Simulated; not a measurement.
## Na2S (antifluorite) under strain

Na2S in the antifluorite structure, relaxed with r2SCAN. It is cubic, Fm-3m (No. 225); a = 6.511 Å in the conventional setting, 23.00 Å³ an atom. Around S lie 8 Na at 2.82 Å; around Na lie 4 S at 2.82 Å.

The axes x, y and z are those of this cell:
```xyz
3
Lattice="0.0000 3.2554 3.2554 3.2554 0.0000 3.2554 3.2554 3.2554 0.0000" Properties=species:S:1:pos:R:3 pbc="T T T"
S     0.0000    0.0000    0.0000
Na    1.6277    1.6277    1.6277
Na    4.8831    4.8831    4.8831
```

Unstrained: PBE gives a direct gap of 2.534 eV at Γ. With r2SCAN the gap is 3.088 eV and direct, at Γ. With HSE06 the gap is 3.526 eV and direct, at Γ. Meshes: PBE 8×8×8, r2SCAN 8×8×8, HSE06 6×6×6. Strains are changes of length per length, and xy shears are angles. After each strain the atoms were relaxed again with r2SCAN within the symmetry that the strain leaves, so tilts or polar shifts that break it weren't tested; points keep the names that they have in the unstrained zone. (Simulation; spin polarisation is off.)

Changes of the least gap in eV (an overlap counts as a negative gap):

| strain | volume change (%) | space group | PBE | r2SCAN | HSE06 | energy rise, r2SCAN (meV/atom) |
| --- | --- | --- | --- | --- | --- | --- |
| xy shear, engineering strain (angle) -0.5 % | 0.0 | Immm | -0.007 | -0.007 | -0.007 | 0.0 |
| uniaxial +1.5 % along [111] | +1.5 | R-3m | -0.064 | -0.067 | -0.069 | 0.9 |
| isotropic +1.5 % on every length | +4.6 | Fm-3m | -0.146 | -0.153 | -0.162 | 4.2 |
| epitaxial +2.5 % in the xy plane, free normal strain -1.39 % | +3.6 | I4/mmm | -0.164 | -0.170 | -0.178 | 5.6 |
| uniaxial -2.0 % along x | -2.0 | I4/mmm | +0.043 | +0.047 | +0.050 | 1.7 |

Xy shear, engineering strain (angle) -0.5 %. HSE06: the gap goes from 3.526 to 3.519 eV (-0.007 eV); with r2SCAN the top three valence levels at Γ, degenerate before, become 1+1+1 from the top over 13 meV. Stress change with r2SCAN, compression positive: xx 0.00, yy 0.00, zz 0.00, xy +0.10 GPa.

Uniaxial +1.5 % along [111], other directions held. HSE06: the gap goes from 3.526 to 3.457 eV (-0.069 eV); with r2SCAN the top three valence levels at Γ, degenerate before, become 2+1 from the top over 39 meV. Stress change with r2SCAN, compression positive: xx -0.44, yy -0.44, zz -0.44, xy -0.19, xz -0.19, yz -0.19 GPa.

Isotropic +1.5 % on every length. HSE06: the gap goes from 3.526 to 3.364 eV (-0.162 eV). Stress change with r2SCAN, compression positive: xx -1.25, yy -1.25, zz -1.25 GPa. For HSE06, dE_g/d ln V = -3.6 eV over this step.

Epitaxial +2.5 % in the xy plane, free normal strain -1.39 %. HSE06: the gap goes from 3.526 to 3.348 eV (-0.178 eV); with r2SCAN the top three valence levels at Γ, degenerate before, become 1+2 from the top over 65 meV. Stress change with r2SCAN, compression positive: xx -1.53, yy -1.53, zz -0.01 GPa.

Uniaxial -2.0 % along x, other directions held. HSE06: the gap goes from 3.526 to 3.576 eV (+0.050 eV); with r2SCAN the top three valence levels at Γ, degenerate before, become 1+2 from the top over 36 meV. Stress change with r2SCAN, compression positive: xx +1.19, yy +0.37, zz +0.37 GPa.

The splittings at Γ are without spin-orbit coupling, which regroups them where it is of like size or larger.

Wall times with 3 atoms in the input: PBE single point (6 runs), 0.8 to 2 s each; r2SCAN single point (6 runs), 1.8 to 4.8 s each; HSE06 single point (6 runs), 26 to 40 s each. They ran on 4 threads of Arm Neoverse V1. Launch command: `dft run input.yaml --threads 4 --pin off --max-ram 4608MiB --backend cpu --events-out ev --progress --plain --runs-dir out`. This isn't a like-for-like benchmark. The hosts were shared, so the times are rough. The program was a development build.
